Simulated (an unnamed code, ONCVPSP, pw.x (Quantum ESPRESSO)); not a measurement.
**From atom to crystal: ONCV potential for Al (Z = 13)**

Al (Z = 13), optimised norm-conserving Vanderbilt (ONCV), made with ONCVPSP 4.0.1.1 (patched build) (LDA (Perdew-Wang 92), scalar-relativistic). Core [Ne], reference 3s2 3p1. Waves: 3s: rc 2.15 bohr, ncon 4, nbas 7, qcut 2.7 1/bohr, 3 projectors, debl 1.4 Ha; 3p: rc 1.90 bohr, ncon 3, nbas 8, qcut 5.2 1/bohr, 2 projectors, debl 2.9 Ha; d scattering state at 0.21 Ha: rc 1.90 bohr, ncon 4, nbas 8, qcut 5.1 1/bohr, 2 projectors, debl 3.9 Ha. Local part: polynomial inside 1.40 bohr (lpopt 5, dvloc0 2 Ha). Core correction: none.

Atomic tests: cutoffs needed: 10 Ha and 24 Ha (the cutoffs (Ha) at which the residual kinetic energy of the hardest occupied pseudo-wave falls to 1 and 0.1 mHa per electron) The cutoffs count occupied waves only; projector 2 of the d channel, the hardest unoccupied one, needs 72 Ha at the loose tolerance.; ghost test: no bound ghost flagged; GHOST(+) flagged for s at 164.8 eV; largest excitation error: +79 meV (all-electron minus pseudo) for 3s1 3p0, out of 4 test configurations.

Crystal test: bcc Al in pw.x 7.5, no spin, 14³ k-points, Fermi–Dirac smearing 0.01 Ry, cutoffs 55/220 Ry. The lattice is a test structure that the element need not adopt, and mesh and smearing are coarse.

pw.x input:

```
&control
  calculation='scf', prefix='x', pseudo_dir='./', outdir='./tmp', tstress=.true., disk_io='none'
/
&system
  ibrav=0, nat=1, ntyp=1, ecutwfc=55, ecutrho=220, nbnd=8,
  occupations='smearing', smearing='fd', degauss=0.01
/
&electrons
  conv_thr=1e-09, mixing_beta=0.4, electron_maxstep=70
/
ATOMIC_SPECIES
Al 1.0 Al.UPF
CELL_PARAMETERS angstrom
  -1.59470909 1.59470909 1.59470909
  1.59470909 -1.59470909 1.59470909
  1.59470909 1.59470909 -1.59470909
ATOMIC_POSITIONS crystal
Al 0.0000 0.0000 0.0000
K_POINTS automatic
14 14 14 0 0 0
```

```bash
pw.x < Al.scf.in > Al.scf.out
```

Task: How does the run end?

Result: It converges; the pressure is -0.71 GPa against 0.10 GPa from all-electron LAPW.  The log shows:

```
Message from routine setup:
     using ibrav=0 with symmetry is DISCOURAGED, use correct ibrav instead
     lattice parameter (alat)  =       5.2196  a.u.
     unit-cell volume          =     109.4715 (a.u.)^3
     number of electrons       =         3.00
     number of Kohn-Sham states=            8
     kinetic-energy cutoff     =      55.0000  Ry
     charge density cutoff     =     220.0000  Ry
     scf convergence threshold =      1.0E-09
     Exchange-correlation= SLA  PW   NOGX NOGC
     number of k points=   104  Fermi-Dirac smearing, width (Ry)=  0.0100
     iteration #  1     ecut=    55.00 Ry     beta= 0.40
     total energy              =      -4.19701752 Ry
     estimated scf accuracy    <       0.00495000 Ry
     iteration #  2     ecut=    55.00 Ry     beta= 0.40
     total energy              =      -4.19668373 Ry
     estimated scf accuracy    <       0.00162822 Ry
     iteration #  3     ecut=    55.00 Ry     beta= 0.40
     total energy              =      -4.19670948 Ry
     estimated scf accuracy    <       0.00000123 Ry
     iteration #  4     ecut=    55.00 Ry     beta= 0.40
     total energy              =      -4.19670998 Ry
     estimated scf accuracy    <       0.00000030 Ry
     iteration #  5     ecut=    55.00 Ry     beta= 0.40
     the Fermi energy is     7.8538 ev
!    total energy              =      -4.19670999 Ry
     estimated scf accuracy    <          7.2E-10 Ry
     smearing contrib. (-TS)   =      -0.00171595 Ry
     The total energy is F=E-TS. E is the sum of the following terms:
     one-electron contribution =       2.84294479 Ry
     hartree contribution      =       0.00384790 Ry
     xc contribution           =      -1.60750572 Ry
     ewald contribution        =      -5.43428102 Ry
     convergence has been achieved in   5 iterations
          total   stress  (Ry/bohr**3)                   (kbar)     P=       -7.13
     Message from routine punch:
     Nothing written, as per user request (disk_io='none')
```

One of the runs behind this, made with ONCVPSP, took 4.5 s of wall time on one thread of Arm Neoverse N1. The command was `oncvpsp.x < Al.dat > Al.out`. The machine was shared, so the time is rough.
